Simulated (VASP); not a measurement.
A run of VASP 6.6.1 is set up as follows.

The input POSCAR:

```
Te2Pt
1.0
    0.0000000000      3.3789802380      3.3789802380
    3.3789802380      0.0000000000      3.3789802380
    3.3789802380      3.3789802380      0.0000000000
Pt Te
1 2
Direct
    0.0000000000      0.0000000000      0.0000000000
    0.2500000000      0.2500000000      0.2500000000
    0.7500000000      0.7500000000      0.7500000000
```

File INCAR.step1:

```
SYSTEM = Te2Pt
ALGO     = Normal         ! electronic algorithm
EDIFF    = 1E-5           ! SCF threshold, eV
ENCUT    = 520            ! plane-wave cutoff, eV
GGA      = PE             ! functional
ISIF     = 2              ! what is computed and relaxed
ISMEAR   = -1             ! smearing method
LASPH    = .TRUE.         ! aspherical terms in the spheres
LCHARG   = .FALSE.        ! write CHGCAR
LREAL    = .FALSE.        ! projectors in reciprocal space
LWAVE    = .TRUE.         ! write WAVECAR
NBANDS   = 18             ! bands
NELM     = 100            ! most SCF steps
PREC     = Accurate       ! precision mode
SIGMA    = 0.02           ! smearing width, eV
```

File INCAR.step2:

```
SYSTEM = Te2Pt
ALGO     = Normal         ! electronic algorithm
EDIFF    = 1E-7           ! SCF threshold, eV
ENCUT    = 520            ! plane-wave cutoff, eV
GGA      = PE             ! functional
HFSCREEN = 0.2079         ! screening, 1/A
ISIF     = 2              ! what is computed and relaxed
ISMEAR   = -1             ! smearing method
ISTART   = 1            
LASPH    = .TRUE.         ! aspherical terms in the spheres
LCHARG   = .FALSE.        ! write CHGCAR
LHFCALC  = .TRUE.         ! exact exchange
LREAL    = .FALSE.        ! projectors in reciprocal space
LWAVE    = .FALSE.        ! write WAVECAR
NBANDS   = 18             ! bands
NELM     = 100            ! most SCF steps
PREC     = Accurate       ! precision mode
PRECFOCK = Normal       
SIGMA    = 0.02           ! smearing width, eV
```

KPOINTS

```
k-points
0
G
  4 4 4
  0 0 0
```

Potentials or basis: VASP PAW PBE potentials, release 64 (Pt, Te).

Command:

```sh
$ cat potpaw_PBE.64/Pt/POTCAR potpaw_PBE.64/Te/POTCAR > POTCAR
$ cp INCAR.step1 INCAR
$ mpirun -np 1 vasp_std > vasp.out
$ cp INCAR.step2 INCAR
$ mpirun -np 1 vasp_std > vasp.out
```

**Question.** Predict the pressure.

**Answer.** -2.1 GPa.

**Question.** What does it give for the band gap on the k mesh?

**Answer.** None (metal or under the smearing width).

Caveat: the k mesh is coarse (spacing up to 0.40 Å⁻¹), so the values aren't converged, least of all with exact exchange; the PAW data sets were made with another functional, which shifts forces and pressure a little. Spin-orbit coupling is left out, which matters for the levels of Pt, Te.

Run time: the HSE06 single point behind this (3 atoms in its input) needed 33 min (wall time) on one MPI rank of Intel Xeon Platinum 8488C (Sapphire Rapids). The host was shared, so the time is rough.
